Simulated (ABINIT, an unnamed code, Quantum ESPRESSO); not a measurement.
# One calculation of HfGe, 3 ways

```
CELL_PARAMETERS angstrom
3.59577 0.00000 0.00000
0.00000 3.59577 0.00000
0.00000 0.00000 3.59577
ATOMIC_POSITIONS crystal
Hf 0.00000 0.00000 0.00000
Ge 0.50000 0.50000 0.50000
```

The cell comes from a database or a generator and needn't be the stable form of this composition.

Alike in all runs: task single point; functional PBE; k mesh 7 × 7 × 7; occupations fermi-dirac, width 0.05 eV; no spin polarisation; no spin-orbit coupling. Pressure is positive in compression and, in plane waves, holds the error of the finite cutoff, which the unnamed code's Pulay term estimates and takes out.

```
                   program and potentials  plane-wave cutoff (eV)                                                                      notes  pressure (GPa)
Quantum ESPRESSO, SSSP 1.3 efficiency PBE                     816                                    13 valence electrons an atom on average          -15.92
                 ABINIT, JTH PAW PBE v2.0                     599                                    13 valence electrons an atom on average          -16.35
   unnamed, unnamed-code PAW (earlier soft set)                     420  20 valence electrons an atom on average; Pulay term of +0.03 GPa included          -15.73
```

The pressure spans -16.35 (ABINIT, JTH PAW PBE v2.0) to -15.73 GPa (unnamed code, unnamed-code PAW (earlier soft set)). The cell lies far from this level's equilibrium.

The functional is the same throughout but for its coding, so the spread measures potentials, basis and numerics; runs on potential files found faulty are left out.

Wall-clock times with 2 atoms in the input: PBE single point in the unnamed code, 1.4 s on one thread of Intel Xeon at 2.3 GHz. Each time covers all that its run computed. The hosts were shared with other jobs. The unnamed code was a development build. The version of Quantum ESPRESSO was 7.5.
